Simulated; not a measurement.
## Formation energy of CsCl in the rocksalt structure

Computed with an electronic-structure code (plane waves, PAW, 500 eV cutoff): r²SCAN, scalar-relativistic, no spin polarisation, 6×6×6 k-mesh, Gaussian smearing of 0.05 eV; PAW files: the program's generated set soft_2.

The start was a prototype's sites filled with these elements; the Crystallography Open Database holds the compound in this structure.

It takes space group Fm-3m (No. 225, cubic). Conventional cell: a = 7.006 Å, b = 7.006 Å, c = 7.006 Å, α = 90.00°, β = 90.00°, γ = 90.00°. Cs (site symmetry m-3m) has 6 Cl at 3.50 Å as nearest neighbours. Cl (site symmetry m-3m) is surrounded by 6 Cs at 3.50 Å. (Shells end 15 % past the nearest neighbour.)

The elements were computed in their standard states (gases as isolated molecules) with the same datasets, cutoff and functional. Absolute energies hang on the potentials; compare differences alone.

Energy of the relaxed cell (2 atoms, smearing extrapolated to zero): -6773.931 eV. Elements, in eV/atom: Cs -5685.921, Cl -1083.518.

What is the formation energy?

[-6773.931 − (1 × -5685.921 + 1 × -1083.518)] / 2 = -2.25 eV/atom, or -217 kJ per mole of atoms.

The value is for 0 K, without zero-point energy and without any correction for the binding of gas molecules. Uncorrected semilocal values for oxides, chalcogenides and halides often miss by tenths of an eV an atom. A negative value shows stability against the elements alone, not against other compounds or structures.

Bader charges against formal ones: Cs +0.86 (+1), Cl −0.86 (−1). The cations give up 86 % of the formal charge; Bader charges stay under formal ones because the anions' density reaches into the cations' basins, though a share this high marks a strongly ionic bond.

Formal charges Cs⁺, Cl⁻ balance and leave closed shells on every ion, so a band insulator is expected, and the gap is 5.48 eV.

Semilocal functionals underestimate band gaps, commonly by a third or more. Spin–orbit coupling, which matters for such heavy elements, is left out.

Run time: the r2SCAN single point behind this (2 atoms in its input) took 9.7 s on 2 threads of Arm Neoverse V2, with a peak memory of 0.59 GiB. Command: `dft run input.yaml --threads 2 --pin off --max-ram 2662MiB --backend cpu --events-out ev --progress --plain --runs-dir out`. The host was shared, so the time is rough. The program was a development build.
